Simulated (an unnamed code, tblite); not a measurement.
# Cd$_{2}$SeS with GFN2-xTB from a Python script

These are simulated results from tblite 0.8.0, not measurements. The cell was built from a prototype and was relaxed with r2SCAN in plane waves (unnamed code). It may be hypothetical. All runs are without spin polarisation.

Space group R3m (No. 160), trigonal; conventional cell a = 4.245 Å, c = 20.827 Å, 27.09 Å³ an atom. Around S lie 4 Cd at 2.54–2.57 Å; around Se lie 4 Cd at 2.63–2.66 Å; around Cd lie 3 S at 2.57 Å and 1 Se at 2.66 Å; around Cd lie 1 S at 2.54 Å and 3 Se at 2.63 Å.

tblite solves periodic systems at the zone centre alone, so the script builds a cluster of 3×3×1 conventional cells (108 atoms), which folds in a coarse mesh of k points.

Input script:

```python
import json
from ase import Atoms
from ase.build import make_supercell
from ase.units import Bohr, GPa, Hartree
from tblite.interface import Calculator

atoms = Atoms(['S', 'Se', 'Cd', 'Cd'],
              cell=[[2.122588, 1.225477, 6.942377], [-2.122588, 1.225477, 6.942377], [-0.0, -2.450953, 6.942377]],
              scaled_positions=[[-0.000685, -0.000685, -0.000685], [0.500864, 0.500864, 0.500864], [0.628381, 0.628381, 0.628381], [0.12144, 0.12144, 0.12144]],
              pbc=True)
cluster = make_supercell(atoms, [[0, 3, -3], [3, -3, 0], [-1, -1, -1]])
calc = Calculator('GFN2-xTB', cluster.numbers, cluster.positions / Bohr, lattice=cluster.cell[:] / Bohr, periodic=cluster.pbc)
calc.set('temperature', 0.02 / Hartree)
calc.set('max-iter', 150)
res = calc.singlepoint()
levels = res.get('orbital-energies') * Hartree
nv = round(res.get('orbital-occupations').sum() / 2)
cells = len(cluster) // len(atoms)
out = {'energy_per_cell': res.get('energy') * Hartree / cells, 'homo': levels[nv - 1], 'lumo': levels[nv],
       'stress': (-res.get('virial') * Hartree / cluster.get_volume() / GPa).tolist(), 'charges': res.get('charges')[:len(atoms)].tolist(), 'electrons': 2 * nv / cells}
json.dump(out, open('results.json', 'w'))
for key, value in out.items():
    print(key, value)
```

Command: `python run.py`.

The log:

```
------------------------------------------------------------
  cycle        total energy    energy error   density error
------------------------------------------------------------
      1     -194.0616110339  -1.9445951E+02   4.6839467E-01
      2     -210.5002279324  -1.6438617E+01   1.5843058E-01
      3     -210.8703388606  -3.7011093E-01   5.3770837E-02
      4     -210.9024546465  -3.2115786E-02   2.7486408E-02
      5     -210.9070849174  -4.6302709E-03   2.4822020E-02
      6     -210.9115379953  -4.4530780E-03   1.0074297E-02
      7     -210.9127869266  -1.2489312E-03   5.0232357E-03
      8     -210.9123210782   4.6584841E-04   3.2920940E-03
      9     -210.9112313329   1.0897453E-03   4.6128103E-03
     10     -210.9131755133  -1.9441804E-03   6.7221963E-04
     11     -210.9131796595  -4.1461839E-06   2.7155385E-04
     12     -210.9131816105  -1.9509509E-06   1.0236270E-04
     13     -210.9131819027  -2.9217307E-07   7.7713640E-05
     14     -210.9131821972  -2.9450314E-07   5.5169545E-05
     15     -210.9131825107  -3.1349813E-07   5.5135646E-06
------------------------------------------------------------

energy_per_cell -212.56444544167448
homo -10.546520387208545
lumo -9.297789812548606
stress [[2.9415686596472557, 1.464958177756638e-06, -1.941715750987886e-06], [1.46495817758349e-06, 2.941573298062539, 1.596262429448714e-06], [-1.9417157509421964e-06, 1.5962624294322958e-06, 2.149005875236595]]
charges [-0.4119345443878618, -0.3233200083570887, 0.3787894234271213, 0.35646686663351124]
electrons 16.0
```

The cycle table is in hartree for the whole cluster, and the lines after it are in eV (the energy for one cell). The printed stress is in GPa and positive in compression, and the pressure is its mean diagonal.

GFN2-xTB gives a gap of 1.25 eV. On the same cell, plane-wave PBE (unnamed code, 8×8×8 k points and the special points) gives a gap of 0.68 eV and r2SCAN a gap of 1.14 eV; on shared hosts these took about 28 and 75 core-seconds on the 4-atom cell. Semilocal gaps usually lie below measured ones. xTB was fitted to molecules, so gaps, charges and pressures of solids can be far off, and the gap also depends on the size of the cluster.

The same script was run on cells scaled at fixed shape and fractional coordinates:

| volume (Å³/atom) | energy (meV/atom) | pressure (GPa, positive in compression) | gap (eV) |
| --- | --- | --- | --- |
| 23.84 | 109.5 | 8.75 | 2.43 |
| 25.46 | 39.7 | 5.23 | 1.77 |
| 27.09 | 0.0 | 2.68 | 1.25 |
| 28.71 | -17.4 | 0.91 | 0.84 |
| 30.34 | -18.1 | -0.60 | 0.52 |

A Birch-Murnaghan fit puts the minimum at 29.58 Å³/atom, 9.2 % above the given cell, with a bulk modulus of 25.6 GPa at fixed shape.

xTB was fitted mostly to molecules, and a small cluster samples few k points, so gaps, pressures and kinks along a curve can be far from a solid's.

Spin-orbit coupling is left out.
